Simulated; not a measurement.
Theory: DFT PBE, scalar-relativistic, plane waves, PAW. All cells share a 420 eV cutoff and Γ-centred k meshes spaced at most about 0.3 Å⁻¹ (about 0.25 or finer for metals, 2π included). No spin polarisation.

Each guess is relaxed in cell and atoms at zero pressure, on a coarse mesh first where it starts far from rest and then on a converged one. The steps can't lower the symmetry of the start, but it can rise. Energies are static (0 K, no zero-point motion).

Two unrelaxed guesses for Ge7Cl:

A.

```yaml
crystal:
  lattice:
    - [6.14757, 0.00000, 0.00000]
    - [-3.07379, 5.32396, 0.00000]
    - [0.00000, 0.00000, 5.71250]
  atoms:
    - { symbol: Ge, position: [0.35045, 0.00000, 0.50000] }
    - { symbol: Ge, position: [0.00000, 0.35045, 0.50000] }
    - { symbol: Ge, position: [0.64955, 0.64955, 0.50000] }
    - { symbol: Ge, position: [0.64955, 0.00000, 0.50000] }
    - { symbol: Ge, position: [0.00000, 0.64955, 0.50000] }
    - { symbol: Ge, position: [0.35045, 0.35045, 0.50000] }
    - { symbol: Ge, position: [0.00000, 0.00000, 0.50000] }
    - { symbol: Cl, position: [0.00000, 0.00000, 0.00000] }
```

B.

```yaml
crystal:
  lattice:
    - [5.96935, 0.00000, 0.00000]
    - [0.00000, 5.96935, 0.00000]
    - [0.00000, 0.00000, 5.96935]
  atoms:
    - { symbol: Ge, position: [0.25262, 0.25262, 0.25262] }
    - { symbol: Ge, position: [0.00000, 0.50000, 0.50000] }
    - { symbol: Ge, position: [0.50000, 0.50000, 0.00000] }
    - { symbol: Ge, position: [0.50000, 0.00000, 0.50000] }
    - { symbol: Ge, position: [0.74738, 0.25262, 0.74738] }
    - { symbol: Ge, position: [0.74738, 0.74738, 0.25262] }
    - { symbol: Ge, position: [0.25262, 0.74738, 0.74738] }
    - { symbol: Cl, position: [0.00000, 0.00000, 0.00000] }
```

Question: Do they relax into the same structure? If not, which is lower?

Answer: No. B ends lower, by 0.47 eV/atom. A: P6/mmm at 23.4 Å³/atom → P6/mmm at 36.0 Å³/atom; B: P-43m at 26.6 Å³/atom → P-43m at 26.8 Å³/atom. Counting Ge atoms around Cl (those within 1.25 times the shortest such distance or 1.15 times the sum of covalent radii; the shortest distance is added where it is long for a bond), the end of A has Cl 2 from 2.7 Å and the end of B has Cl 4 from 2.9 Å. The end of A holds Ge–Ge pairs (shortest 2.50 Å); the end of B holds Ge–Ge bonds in all directions (shortest 2.51 Å). End of A. Conventional cell: a = 7.857 Å, c = 5.384 Å. Ge on a site of symmetry m2m is surrounded by 1 Ge at 2.50 Å and 3 Ge at 2.68 Å; Ge on a site of symmetry 6/mmm has 6 Ge at 2.68 Å and 2 Cl at 2.69 Å; Cl has 2 Ge at 2.69 Å. End of B. Conventional cell: a = 5.989 Å. Ge on a site of symmetry 3m has 3 Ge at 2.51 Å and 1 Cl at 2.90 Å; Ge on a site of symmetry -42m is surrounded by 4 Ge at 2.51 Å; around Cl lie 4 Ge at 2.90 Å.

Ends held by symmetry can be saddle points. Even the lowest of the cells shown lies +0.11 eV/atom against the elements. Some types were kept out of the candidates beforehand, so the set may lack a known form.
